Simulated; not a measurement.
# Thickness series of a TiC/GaN/TiC junction

How fast does the current through TiC/GaN/TiC fall with each added layer? Both electrodes are TiC rock salt(111); the barrier is GaN wurtzite(0001) (whole bilayers). In the first transport cell, after relaxation, the nearest pair of electrode and barrier is Ti–N at 2.04 Å, along the normal, at the lower face and Ti–Ga at 2.92 Å, at a slant, at the upper one. All share a net of side 3.22 Å, which strains the lower electrode by +5.2 % and the barrier by +0.0 %, against typed lattice constants near PBE's. The first steps treat the bulk electrodes alone.

Calculated with an electronic-structure code; PBE DFT, plane waves, PAW files, in the first sound run; inputs show where later runs differ.

The structure was built from a prototype and need not be the compound's stable phase.

### Step 1. The starting structure

The structure is trigonal, space group R-3m (No. 166). Conventional cell: a = 3.220 Å, b = 3.220 Å, c = 7.228 Å, α = 90.00°, β = 90.00°, γ = 120.00°. Nearest to Ti lie 6 C at 2.22 Å. Nearest to C lie 6 Ti at 2.22 Å. Farther neighbours are not listed.

### Step 2. The strained electrode

The electrode is held to the junction's net and relaxed along the normal; its spacing is used for the ideal lead layers.

input.yaml

```yaml
crystal:
  lattice:
    - [3.22, 0.0, 0.0]
    - [-1.61, 2.7886018002, 0.0]
    - [0.0, 0.0, 7.2284761143]
  atoms:
    - { symbol: Ti, position: [0.0, 0.0, 0.0] }
    - { symbol: C, position: [0.3333333333, 0.6666666667, 0.1666666667] }
    - { symbol: Ti, position: [0.6666666667, 0.3333333333, 0.3333333333] }
    - { symbol: C, position: [0.0, 0.0, 0.5] }
    - { symbol: Ti, position: [0.3333333333, 0.6666666667, 0.6666666667] }
    - { symbol: C, position: [0.6666666667, 0.3333333333, 0.8333333333] }
kpoints:
  mp_grid: { grid: [12, 12, 4] }
scf:
  occupations: { method: fermi_dirac, width: 0.1 }
  max_iter: 150
hamiltonian:
  xc: pbe
relax:
  f_tol: 0.01
  max_steps: 40
  cell: { fix: [a, b, angles] }
```

The run is started by

```console
$ dft run input.yaml --threads 4 --pin off --max-ram 12288MiB --backend cpu --events-out ev --progress --plain --runs-dir out
```

Numbers of over 12 decimals in the logs are rounded to 6 here.

The program printed:

```text
Engine: dft, aarch64-unknown-linux-gnu
Pseudopotentials: kind: paw
Pseudopotential: Ti, paw, valence charge 12, recommended cutoff 420 eV (normal), Ti.paw
Pseudopotential: C, paw, valence charge 4, recommended cutoff 420 eV (normal), C.paw
Functional definition: PBE
  parameter kappa = 0.804
  parameter beta = 0.066725
  exchange = pbe_x(kappa = kappa, mu = beta*pi^2/3)
  correlation = pbe_c(beta = beta)
Crystal: 6 atoms, lattice volume = 64.907 Å³
Basis set: ecut = 420 eV, 1297 PW (Γ), exchange–correlation on 48×48×100 points (8 copies of the dense FFT grid, shifted against one another)
Bands: 30, of which v1, the nominal top of the filled ones, is band 24 counted from 1 (23 counted from 0)
Symmetry: 36 space group operations
Space group: R-3m (ITA 166), of the structure as read, at distance tolerance 4.0e-5 Å
k-points: 69 of 576
Non-local potential: Ti, projectors of the file, l = 0: 3, l = 1: 2, l = 2: 3, l = 3: 1
Non-local potential: C, projectors of the file, l = 0: 2, l = 1: 2, l = 2: 1
PAW form: soft (Blöchl's): semilocal exchange-correlation on the pseudo side does not see the compensation charge
PAW one-centre angular grid: Ti, 590 points (default); XC on 64 Gauss nodes
PAW one-centre angular grid: C, 110 points (default); XC on 64 Gauss nodes
Initial density: superposition of atomic densities (neutral atoms: chi_scale 0, normalization atom), corrected by the library's trained network
Initial wavefunctions: pseudopotential atomic-orbital guess
Functional: x = pbe(κ = 0.804, μ = 0.219515), c = pbe(β = 0.066725)
SCF iter   1: F=—  HF=-8256.357158 eV  |F-HF|=—  |Δ(HF+E_count)|=         —  Δρ=4.09e-3  dr2=7.51e-3  ethr=1.77e-3  ⟨swp⟩=4.0  Hψ=7778  notcnv=0
preconditioner: auto → Kerker (q_TF=auto, 2.594 Å⁻¹)  [metal: Δε(μ)=0.017 eV  Ē_g=6.410 eV  σ=0.100 eV  W_gap=0.04  n_scr=22 (ndim 8)  ℏωp=22.6 eV  f_vac=0.000  D(μ)=0.96/eV (n_scr^D=2)]
SCF iter   2: F=—  HF=-8256.355793 eV  |F-HF|=—  |Δ(HF+E_count)|=   1.37e-3  Δρ=1.94e-3  dr2=1.16e-3  ethr=1.56e-5  ⟨swp⟩=2.3  Hψ=3245  notcnv=0
SCF iter   3: F=—  HF=-8256.355799 eV  |F-HF|=—  |Δ(HF+E_count)|=   5.54e-6  Δρ=1.08e-3  dr2=3.47e-4  ethr=2.42e-6  ⟨swp⟩=2.0  Hψ=2616  notcnv=0
SCF iter   4: F=—  HF=-8256.355808 eV  |F-HF|=—  |Δ(HF+E_count)|=   9.66e-6  Δρ=1.41e-4  dr2=1.04e-5  ethr=7.23e-7  ⟨swp⟩=2.2  Hψ=2562  notcnv=0
SCF iter   5: F=—  HF=-8256.355806 eV  |F-HF|=—  |Δ(HF+E_count)|=   1.97e-6  Δρ=2.80e-5  dr2=2.55e-7  ethr=2.17e-8  ⟨swp⟩=2.0  Hψ=2901  notcnv=0
SCF iter   6: F=-8256.355806 eV  HF=-8256.355806 eV  |F-HF|=6.90e-9  |Δ(HF+E_count)|=   2.94e-9  Δρ=9.41e-6  dr2=3.61e-8  ethr=2.08e-10  ⟨swp⟩=4.0  Hψ=6125  notcnv=0
SCF 1 converged in 6 iterations: F = -8256.355806 eV  dr2 = 3.61e-8
  greatest PAW one-centre occupation: 0.999 electrons in one spin orbital (limit 2), on the Ti atom at site 4 (counted from 0), in its partial waves of l = 0
relax step   1: F+E_penalty+E_count = -8256.35580621 eV  Δ(F+E_penalty+E_count) = +0.000e0 eV  max|allowed force component| = 3.667e-26 eV/Å  Δτ_max = 0.0000 Å  P = -13.575 GPa  Ω = 64.907 Å³  fix = [a, b, alpha, beta, gamma]  reactions: a -21.765, b -21.765 GPa  (6 SCF iters, dr2 threshold 1.00e-7 eV, accepted)
Crystal: 6 atoms, lattice volume = 65.594 Å³
Basis set: ecut = 420 eV, 1333 PW (Γ), exchange–correlation on 48×48×100 points (8 copies of the dense FFT grid, shifted against one another)
Initial density: handed on by an earlier stage of this run
Initial wavefunctions: those handed on with the density
iter 1 solved again at ethr=5.99e-6 eV; its pass at ethr=3.10e-3 eV (dr2=2.88e-3 eV) is discarded
SCF iter   1: F=—  HF=-8256.358640 eV  |F-HF|=—  |Δ(HF+E_count)|=         —  Δρ=1.85e-3  dr2=2.58e-3  ethr=5.99e-6  ⟨swp⟩=2.0  Hψ=10544  notcnv=0
preconditioner: auto → Kerker (q_TF=auto, 2.590 Å⁻¹)  [metal: Δε(μ)=0.069 eV  Ē_g=6.379 eV  σ=0.100 eV  W_gap=0.17  n_scr=24 (ndim 8)  ℏωp=22.5 eV  f_vac=0.000  D(μ)=0.97/eV (n_scr^D=2)]
SCF iter   2: F=—  HF=-8256.358233 eV  |F-HF|=—  |Δ(HF+E_count)|=   4.07e-4  Δρ=7.67e-4  dr2=2.77e-4  ethr=5.37e-6  ⟨swp⟩=2.0  Hψ=2885  notcnv=0
SCF iter   3: F=—  HF=-8256.358210 eV  |F-HF|=—  |Δ(HF+E_count)|=   2.29e-5  Δρ=3.84e-4  dr2=6.26e-5  ethr=5.78e-7  ⟨swp⟩=2.2  Hψ=2763  notcnv=0
SCF iter   4: F=—  HF=-8256.358203 eV  |F-HF|=—  |Δ(HF+E_count)|=   7.60e-6  Δρ=8.14e-5  dr2=3.30e-6  ethr=1.30e-7  ⟨swp⟩=2.0  Hψ=2771  notcnv=0
SCF iter   5: F=-8256.358202 eV  HF=-8256.358202 eV  |F-HF|=8.92e-8  |Δ(HF+E_count)|=   4.32e-7  Δρ=1.73e-5  dr2=1.98e-7  ethr=1.25e-9  ⟨swp⟩=4.0  Hψ=6426  notcnv=0
SCF 2 converged in 5 iterations: F = -8256.358202 eV  dr2 = 1.98e-7
relax step   2: F+E_penalty+E_count = -8256.35820207 eV  Δ(F+E_penalty+E_count) = -2.396e-3 eV  max|allowed force component| = 1.593e-25 eV/Å  Δτ_max = 0.0000 Å  P = -15.595 GPa  Ω = 65.594 Å³  energy of the carried Pulay correction = -1.050e-3 eV  fix = [a, b, alpha, beta, gamma]  reactions: a -22.803, b -22.803 GPa  (5 SCF iters, dr2 threshold 6.00e-7 eV, accepted)
Crystal: 6 atoms, lattice volume = 65.391 Å³
Basis set: ecut = 420 eV, 1321 PW (Γ), exchange–correlation on 48×48×100 points (8 copies of the dense FFT grid, shifted against one another)
iter 1 solved again at ethr=4.97e-7 eV; its pass at ethr=3.10e-3 eV (dr2=2.39e-4 eV) is discarded
SCF iter   1: F=—  HF=-8256.359295 eV  |F-HF|=—  |Δ(HF+E_count)|=         —  Δρ=5.37e-4  dr2=2.15e-4  ethr=4.97e-7  ⟨swp⟩=2.0  Hψ=10525  notcnv=0
preconditioner: auto → Kerker (q_TF=auto, 2.591 Å⁻¹)  [metal: Δε(μ)=0.032 eV  Ē_g=6.405 eV  σ=0.100 eV  W_gap=0.08  n_scr=24 (ndim 8)  ℏωp=22.5 eV  f_vac=0.000  D(μ)=0.96/eV (n_scr^D=2)]
SCF iter   2: F=—  HF=-8256.359272 eV  |F-HF|=—  |Δ(HF+E_count)|=   2.30e-5  Δρ=2.26e-4  dr2=2.33e-5  ethr=4.48e-7  ⟨swp⟩=2.0  Hψ=2903  notcnv=0
SCF iter   3: F=—  HF=-8256.359270 eV  |F-HF|=—  |Δ(HF+E_count)|=   2.51e-6  Δρ=1.12e-4  dr2=5.01e-6  ethr=4.85e-8  ⟨swp⟩=2.3  Hψ=3005  notcnv=0
SCF iter   4: F=-8256.359269 eV  HF=-8256.359269 eV  |F-HF|=9.43e-8  |Δ(HF+E_count)|=   5.21e-7  Δρ=2.50e-5  dr2=2.92e-7  ethr=1.25e-9  ⟨swp⟩=2.9  Hψ=7129  notcnv=0
SCF 3 converged in 4 iterations: F = -8256.359269 eV  dr2 = 2.92e-7
relax step   3: F+E_penalty+E_count = -8256.35926932 eV  Δ(F+E_penalty+E_count) = -1.067e-3 eV  max|allowed force component| = 1.638e-25 eV/Å  Δτ_max = 0.0000 Å  P = -15.009 GPa  Ω = 65.391 Å³  energy of the carried Pulay correction = -7.405e-4 eV  fix = [a, b, alpha, beta, gamma]  reactions: a -22.508, b -22.508 GPa  (4 SCF iters, dr2 threshold 6.00e-7 eV, accepted)
Initial wavefunctions: pseudopotential atomic-orbital guess (no wavefunctions were taken with the density)
iter 1 solved again at ethr=4.03e-8 eV; its pass at ethr=3.10e-3 eV (dr2=1.93e-5 eV) is discarded
SCF iter   1: F=—  HF=-8256.359962 eV  |F-HF|=—  |Δ(HF+E_count)|=         —  Δρ=1.47e-4  dr2=6.79e-7  ethr=4.03e-8  ⟨swp⟩=3.0  Hψ=12264  notcnv=0
preconditioner: auto → Kerker (q_TF=auto, 2.591 Å⁻¹)  [metal: Δε(μ)=0.032 eV  Ē_g=6.402 eV  σ=0.100 eV  W_gap=0.08  n_scr=24 (ndim 8)  ℏωp=22.5 eV  f_vac=0.000  D(μ)=0.96/eV (n_scr^D=2)]
SCF iter   2: F=—  HF=-8256.360002 eV  |F-HF|=—  |Δ(HF+E_count)|=   4.05e-5  Δρ=7.51e-5  dr2=2.06e-7  ethr=1.42e-9  ⟨swp⟩=1.8  Hψ=2237  notcnv=0
SCF iter   3: F=—  HF=-8256.360013 eV  |F-HF|=—  |Δ(HF+E_count)|=   1.04e-5  Δρ=7.91e-6  dr2=4.79e-8  ethr=4.30e-10  ⟨swp⟩=2.0  Hψ=2872  notcnv=0
SCF iter   4: F=—  HF=-8256.360013 eV  |F-HF|=—  |Δ(HF+E_count)|=   2.47e-8  Δρ=3.54e-6  dr2=2.06e-9  ethr=9.98e-11  ⟨swp⟩=2.0  Hψ=2779  notcnv=0
SCF iter   5: F=-8256.360013 eV  HF=-8256.360013 eV  |F-HF|=2.73e-10  |Δ(HF+E_count)|=   1.76e-8  Δρ=5.27e-7  dr2=5.13e-11  ethr=1.00e-12  ⟨swp⟩=3.0  Hψ=7264  notcnv=0
SCF 4 converged in 5 iterations: F = -8256.360013 eV  dr2 = 5.13e-11
relax step   4: F+E_penalty+E_count = -8256.36001283 eV  Δ(F+E_penalty+E_count) = -7.435e-4 eV  max|allowed force component| = 2.755e-26 eV/Å  Δτ_max = 0.0000 Å  P = -14.995 GPa  Ω = 65.391 Å³  fix = [a, b, alpha, beta, gamma]  reactions: a -22.501, b -22.501 GPa  stress off target by 1.68e-2 GPa on what of the cell is left free  SCF on the basis re-selected at this cell (its energy is not comparable with the rows above)  (5 SCF iters)
basis re-selected at this cell: Δ(F+E_penalty+E_count) = -7.435e-4 eV, ΔP = +0.014 GPa vs the last step (what re-selecting the basis moved, of the pressure what is left beyond the Pulay correction that the steps carried, after the strain that the cell walked since its last selection, with what the two solves' SCF thresholds leave and, on support functions, any second-order correction that the steps lacked; it is no m [...]
SCF converged after 5 iterations
Free energy (F): -8256.360013 eV
Harris-Foulkes:  -8256.360013 eV  (|F-HF|=2.73e-10)
Internal energy: -8256.327624 eV  (E = F + TS)
E sigma→0 (E₀):  -8256.343818 eV
Entropy (-TS):   -0.032389 eV (-5.398 meV/atom)
Fermi energy:    13.587986 eV
--- Per-component energies (eV) ---
  E_band       = -389.207811
  E_kinetic    = 1074.275628
  E_local      = -2452.311020  (includes V_loc(G=0)·N_el)
  E_nonlocal   = 95.415985
  E_hartree    = 982.170822
  E_xc         = -438.370650
  E_vxc        = -547.072436  (∫ρ·V_xc dr)
  E_paw        = -3434.437656  (= ΣΔE_a)
  E_vpaw       = -523.858082  (= ΣTr[D̂ρ^β])
  E_aug_tail   = 0.000409  (compensation charges beyond the density's cutoff)
  E_ewald      = -4083.071142
  E_smearing   = -0.032389  (= −TS)
  E_closure    = -0.000000  (closes the sum)
  Σ components = -8256.360013   (vs F -8256.360013, Δ=0.00e0)
--- Forces (eV/Å), atoms counted from 1 ---
  atom   1  Ti     0.00000000     0.00000000     0.00000000
  atom   2  C      0.00000000    -0.00000000     0.00000000
  atom   3  Ti    -0.00000000     0.00000000     0.00000000
  atom   4  C     -0.00000000     0.00000000     0.00000000
  atom   5  Ti     0.00000000     0.00000000     0.00000000
  atom   6  C      0.00000000    -0.00000000     0.00000000
  max |Σ_I F_I| component: 4.01e-26 eV/Å
--- Stress (GPa, compression-positive) ---
      -22.501135       0.000000      -0.000000
        0.000000     -22.501135       0.000000
        0.000000       0.000000       0.016757
  P = ⅓ Tr σ = -14.9952 GPa (-149.952 kbar)
--- Relaxed structure (3 steps of the walk, 3 accepted, 1 SCFs on fresh bases) ---
  F+E_penalty+E_count = -8256.36001283 eV   max|allowed force component| = 2.755e-26 eV/Å   (the final SCF, on the basis selected at the relaxed cell)
  cell:  # Å, volume = 65.3906 Å³
    - [3.220000, 0, 0]
    - [-1.610000, 2.788602, 0]
    - [0, 0, 7.282371]
  atoms:
    - { symbol: Ti, position: [0, 0, 0] }
    - { symbol: C, position: [0.333333, 0.666667, 0.166667] }
    - { symbol: Ti, position: [0.666667, 0.333333, 0.333333] }
    - { symbol: C, position: [0, 0, 0.5] }
    - { symbol: Ti, position: [0.333333, 0.666667, 0.666667] }
    - { symbol: C, position: [0.666667, 0.333333, 0.833333] }
```

Run time: 6.3 s. Hardware: 4 threads of Arm Neoverse V1, shared host; peak memory 0.45 GiB.

The steps of the relaxation:

| step | energy less that of the first step (eV) | largest force component (eV/Å) | pressure (GPa) | volume (Å³) |
| --- | --- | --- | --- | --- |
| 1 | 0.0000 | 0.0000 | -13.58 | 64.91 |
| 2 | -0.0024 | 0.0000 | -15.60 | 65.59 |
| 3 | -0.0035 | 0.0000 | -15.01 | 65.39 |
| 4* | -0.0042 | 0.0000 | -15.00 | 65.39 |

Relaxation steps marked * repeat the geometry before them on a plane-wave basis chosen anew for their cell, so energy and pressure can jump there.

The run keeps the 36 symmetry operations that it works with, so distortions that break them were not tested.

| conventional cell, symmetrised | before | after | change |
| --- | --- | --- | --- |
| a (Å) | 3.220 | 3.220 | +0.0 % |
| b (Å) | 3.220 | 3.220 | +0.0 % |
| c (Å) | 7.228 | 7.282 | +0.7 % |
| volume (Å³/atom) | 10.82 | 10.90 | +0.7 % |

The relaxed structure:

```xyz
6
Lattice="3.2200 0.0000 0.0000 -1.6100 2.7886 0.0000 0.0000 0.0000 7.2824" Properties=species:S:1:pos:R:3 pbc="T T T"
Ti    0.0000    0.0000    0.0000
C     0.0000    1.8591    1.2137
Ti    1.6100    0.9295    2.4275
C     0.0000    0.0000    3.6412
Ti    0.0000    1.8591    4.8549
C     1.6100    0.9295    6.0686
```

This step gave:

| Quantity | Value |
| --- | --- |
| free energy | -8256.3600 eV |
| Fermi energy | 13.59 eV |
| pressure | -15.00 GPa |

The cell grew by 0.7 % in volume.

[end of part 1 of 6]

[Logs are printed without paths, hosts, clocks, repeated set-up lines and the standing remarks that a program may print on its own settings, such as how far it seeks lower states.]

[Hosts, paths, dates, database ids (printed as entryN), source tags and the programs' standing remarks are cut or masked in the printed files.]
